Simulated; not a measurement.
System: Cs2LiCeCl6, a cell derived from the structure in space group 225 by a strain and random displacements, 10 atoms in the cell.

The calculation used PBE, plane waves, PAW datasets (generated hard set).

Cutoff 700 eV; k-mesh 2×2×2 Γ-centred; Fermi–Dirac smearing of 0.15 eV; no spin polarisation; no spin–orbit coupling.

```yaml
crystal:
  lattice:
    - [-0.09575, 5.24117, 5.20473]
    - [5.15742, -0.11325, 5.22223]
    - [5.12054, 5.22179, -0.07637]
  atoms:
    - { symbol: Cs, position: [0.41486, 0.91764, 0.98914] }
    - { symbol: Cs, position: [0.92596, 0.41794, 0.48468] }
    - { symbol: Li, position: [0.16987, 0.66603, 0.74601] }
    - { symbol: Ce, position: [0.67654, 0.18461, 0.22592] }
    - { symbol: Cl, position: [0.41915, 0.43430, 0.49047] }
    - { symbol: Cl, position: [0.92512, 0.43152, 0.98541] }
    - { symbol: Cl, position: [0.93776, 0.91923, 0.97955] }
    - { symbol: Cl, position: [0.92781, 0.91247, 0.48615] }
    - { symbol: Cl, position: [0.42511, 0.43855, 0.95500] }
    - { symbol: Cl, position: [0.42114, 0.93204, 0.47393] }
```
Lattice in Å, positions in fractions of it.

Forces on the other atoms:

```json
{"atom": "Cs1", "Fx (eV/Å)": "-0.011", "Fy (eV/Å)": "0.008", "Fz (eV/Å)": "0.107"}
{"atom": "Cs2", "Fx (eV/Å)": "0.033", "Fy (eV/Å)": "0.003", "Fz (eV/Å)": "0.068"}
{"atom": "Ce4", "Fx (eV/Å)": "0.046", "Fy (eV/Å)": "-0.124", "Fz (eV/Å)": "-0.631"}
{"atom": "Cl6", "Fx (eV/Å)": "-0.013", "Fy (eV/Å)": "-0.003", "Fz (eV/Å)": "0.985"}
{"atom": "Cl7", "Fx (eV/Å)": "-0.627", "Fy (eV/Å)": "-0.085", "Fz (eV/Å)": "-0.016"}
{"atom": "Cl8", "Fx (eV/Å)": "0.090", "Fy (eV/Å)": "0.317", "Fz (eV/Å)": "0.016"}
{"atom": "Cl9", "Fx (eV/Å)": "0.067", "Fy (eV/Å)": "0.080", "Fz (eV/Å)": "-0.043"}
{"atom": "Cl10", "Fx (eV/Å)": "0.022", "Fy (eV/Å)": "-0.042", "Fz (eV/Å)": "-0.562"}
```

(1) What forces (eV/Å) act on Li3 and Cl5, and what is the pressure?

Answers

(1) Li3: (-0.017, -0.082, 0.115); Cl5: (0.412, -0.072, -0.039). The pressure is 3.07 GPa.

The stress includes the program's correction for the finite plane-wave basis.

The k-mesh is coarse, so these values belong to this mesh and can lie far from the converged ones. The open f shell is treated without spin here, so this is a model state and not the ground state.
